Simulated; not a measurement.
Two free-standing sheets computed with an electronic-structure code: CaF2 (1T monolayer, relaxed with r2SCAN, a = 3.580 Å); TiTe2 (2H monolayer, relaxed with r2SCAN, a = 3.767 Å). These are one-electron levels of isolated sheets against the vacuum level; interface dipoles and quasiparticle corrections are left out. No spin polarisation and no zero-point or thermal terms; whether a cell exists isn't addressed.

```csv
level,CaF2 valence top (eV),CaF2 conduction bottom (eV),TiTe2 valence top (eV),TiTe2 conduction bottom (eV)
r2SCAN,-9.26,-1.19,-5.70,-5.14
HSE06,-10.35,-1.26,-5.97,-4.90
PBE0,-10.77,-0.94,-6.31,-4.57
```

(1) Work out the band offsets of the pair with HSE06.

(2) Which type of alignment is that, and where do carriers collect?

(3) What is the lattice mismatch?

(4) Do the edges of CaF2 straddle the water redox levels at pH 0, −4.44 and −5.67 eV?

## Answers

(1) Valence offset: -5.97 − (-10.35) = 4.38 eV, with TiTe2 on top. Conduction offset: |-1.26 − (-4.90)| = 3.64 eV, with TiTe2 lower.

(2) Type I: both edges of TiTe2 lie inside the gap of CaF2, so electrons and holes collect in TiTe2. All levels in the table give this type.

(3) (3.767 − 3.580)/3.580 = +5.2 %, so a stack forms a moiré pattern or strains both layers.

(4) The conduction bottom, -1.26 eV, lies 3.18 eV above H⁺/H₂, and the valence top, -10.35 eV, 4.68 eV below O₂/H₂O: yes, before overpotentials and solvation.

No spin-orbit coupling is included; it can move band edges with weight on the heavy atoms by tenths of an eV.

Where an edge lies off the special points, it is a point of the mesh or the k point where a search put PBE's edge or least direct gap, reused for the other functionals, whose own edges may lie a little apart.

The meshes of the hybrids are coarse, so their gaps aren't converged to the digits shown.

Run times: 12 timed runs behind this (inputs of 3 atoms) took 4.2 to 73 s of wall time each (median 23 s), on 2 threads of AMD EPYC 7R13 (Zen 3), plus one NVIDIA H100 GPU for 8 of the runs. For example: PBE band structure (2 runs), 4.2 to 13 s each on 2 threads; HSE06 single point (2 runs), 30 to 57 s each on one NVIDIA H100 GPU, with 2 threads. The times give a sense of scale, and aren't a controlled comparison. The hosts were shared with other jobs. The program was a development build.
